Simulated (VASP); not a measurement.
## From an unnamed-code input to VASP: GaP (strained zincblende)

Unnamed-code input

```yaml
crystal:
  lattice:
    - [-0.0272539929, 2.6981453017, 2.6981453017]
    - [2.6981453017, -0.0272539929, 2.6981453017]
    - [2.6981453017, 2.6981453017, -0.0272539929]
  atoms:
    - { symbol: Ga, position: [-0.0007174785, -0.0007174785, -0.0007174785] }
    - { symbol: P, position: [0.2507174785, 0.2507174785, 0.2507174785] }
kpoints:
  mp_grid: { grid: [8, 8, 8] }
  band_path:
    path:
      - [0.0, 0.0, 0.0]
      - [-0.5, -0.5, 0.0]
      - [-0.375, -0.375, 0.25]
      - [-0.375, 0.0, 0.375]
      - [0.0, 0.0, 0.5]
      - [-0.5, -0.25, 0.25]
      - [0.0, 0.432292, 0.432292]
    npoints: 1
hamiltonian:
  xc: r2scan
scf:
  occupations: { method: fixed }
  n_extra_bands: 4
output:
  forces: true
  stress: true
  eigenvalues: true
```

Question: Write VASP inputs for this cell and level of theory.

Answer: 

INCAR

```
PREC = Accurate
ENCUT = 520
EDIFF = 1E-7
ALGO = Normal
NBANDS = 16
ISIF = 2
ISMEAR = 0
LREAL = .FALSE.
NELM = 120
LASPH = .TRUE.
LWAVE = .FALSE.
METAGGA = R2SCAN
LCHARG = .FALSE.
SIGMA = 0.01
IBRION = -1
NSW = 0
```

KPOINTS

```
KPOINTS created by Atomic Simulation Environment
0
Gamma
8 8 8
0 0 0
```

KPOINTS_OPT

```
special points
7
Reciprocal
0.0000000000 0.0000000000 0.0000000000 1
-0.5000000000 -0.5000000000 0.0000000000 1
-0.3750000000 -0.3750000000 0.2500000000 1
-0.3750000000 0.0000000000 0.3750000000 1
0.0000000000 0.0000000000 0.5000000000 1
-0.5000000000 -0.2500000000 0.2500000000 1
0.0000000000 0.4322920000 0.4322920000 1
```

POSCAR

```
Ga P
 1.0000000000000000
    -0.0272539929000000    2.6981453016999999    2.6981453016999999
     2.6981453016999999   -0.0272539929000000    2.6981453016999999
     2.6981453016999999    2.6981453016999999   -0.0272539929000000
 Ga  P
   1   1
Cartesian
 -0.0038521685336809 -0.0038521685336809 -0.0038521685336809
  1.3461113211586810  1.3461113211586810  1.3461113211586806
```

VASP ran with the recommended PBE PAW datasets (18 valence electrons in the cell). Other inputs would serve too.

|  | unnamed code | VASP |
| --- | --- | --- |
| gap between bands v and c | 1.72 eV | 1.73 eV |
| least direct gap | 2.40 eV | 2.38 eV |
| pressure | 1.4 GPa | 1.4 GPa |

Datasets and cutoffs are each program's own. VASP's cell holds 18 valence electrons and the unnamed code's 18. The unnamed code's stress includes a Pulay correction; VASP's doesn't.

Cost: the r2SCAN single point behind this (2 atoms in its input) took 2.3 min (wall time) on one MPI rank of Intel Xeon Platinum 8488C. Command: `mpirun -np 1 vasp_std`. The host was shared, so the time is rough.
